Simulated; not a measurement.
All numbers below come from an electronic-structure code, DFT PBE, scalar-relativistic, plane waves, PAW. Settings: cutoff 420 eV, Γ-centred meshes spaced at most about 0.3 Å⁻¹, and about 0.25 Å⁻¹ or finer for metals (2π included), Gaussian smearing. No spin polarisation.

Temperature and zero-point effects are left out.

Two forms of ZnSe₄ were relaxed alike.

A.

```
Zn Se
1.0
     9.33012    0.00000    0.00000
    -4.66506    8.08012    0.00000
     0.00000    0.00000    4.92991
Zn Se
2 8
Direct
  0.33333 0.66667 0.75000
  0.66667 0.33333 0.25000
  0.48259 0.51741 0.75000
  0.48259 0.96517 0.75000
  0.03483 0.51741 0.75000
  0.51741 0.48259 0.25000
  0.51741 0.03483 0.25000
  0.96517 0.48259 0.25000
  0.00000 0.00000 0.75000
  0.00000 0.00000 0.25000
```

B.

```
Zn Se
1.0
     4.04692    0.00000    0.00000
     0.00000    3.94410    0.00000
    -1.50435    0.00000   18.26824
Zn Se
2 8
Direct
  0.75047 0.25000 0.00112
  0.24953 0.75000 0.99888
  0.35671 0.25000 0.52016
  0.64329 0.75000 0.47984
  0.24943 0.75000 0.67652
  0.95743 0.25000 0.71440
  0.75057 0.25000 0.32348
  0.04257 0.75000 0.28560
  0.71874 0.75000 0.91593
  0.28126 0.25000 0.08407
```

Task: Which is lower in energy, and by how much?

Result: B is lower, by 244 meV/atom. A has space group P6_3/mmc (No. 194), 37.2 Å³/atom and no gap on its mesh; B has space group P2_1/m (No. 11), 29.2 Å³/atom and no gap. Counting Se atoms around Zn (those within 1.25 times the shortest such distance or 1.15 times the sum of covalent radii), A has Zn 3 and B has Zn 4. A and B both hold Se–Se chains. In A, Zn is surrounded by 3 Se at 2.41 Å; Se on a site of symmetry mm2 has 1 Zn at 2.41 Å and 2 Se at 2.53 Å; Se on a site of symmetry -6m2 is surrounded by 2 Se at 2.46 Å. In B, Zn has 4 Se at 2.51–2.53 Å and 4 Zn at 2.83 Å; Se on its first site has 2 Se at 2.43 Å; around Se on its second site lie 2 Se at 2.43 Å; 2 more sites not described. Both come from invented guesses. The lowest form computed isn't among them: it has space group C2 (No. 5), 26.0 Å³/atom and lies 15 meV/atom below the best shown.

Weakly bound directions are ill-defined at this level, which has no dispersion term (P2_1/m), and this can change margins and order among such cells. Cells relaxed within their symmetry can be saddle points. Some candidate types were left out of the draw beforehand, so a known form may be missing.

B is favoured clearly over A, and the likely reason is how each form accommodates the excess selenium. The coordinates of B show edge-sharing ZnSe layers separated by zigzag selenium chains with no close contact to zinc, so it is effectively an intergrowth of ZnSe and elemental Se rather than a true polyselenide. Its chains are bent, as suits bonding through p orbitals with lone pairs left over. A instead has straight or nearly straight, evenly spaced chains, which weaken that bonding, and it leaves zinc in planar threefold coordination instead of its usual tetrahedral one.

The missing gap in B is at odds with the semiconducting nature of both ZnSe and selenium. It probably reflects the flat chains, which lack the helical twist of trigonal selenium, together with the tendency of a semilocal functional to close small gaps. The comparison ranks B above A but does not make it the ground state, nor does it test ZnSe₄ against separation into bulk ZnSe and Se.
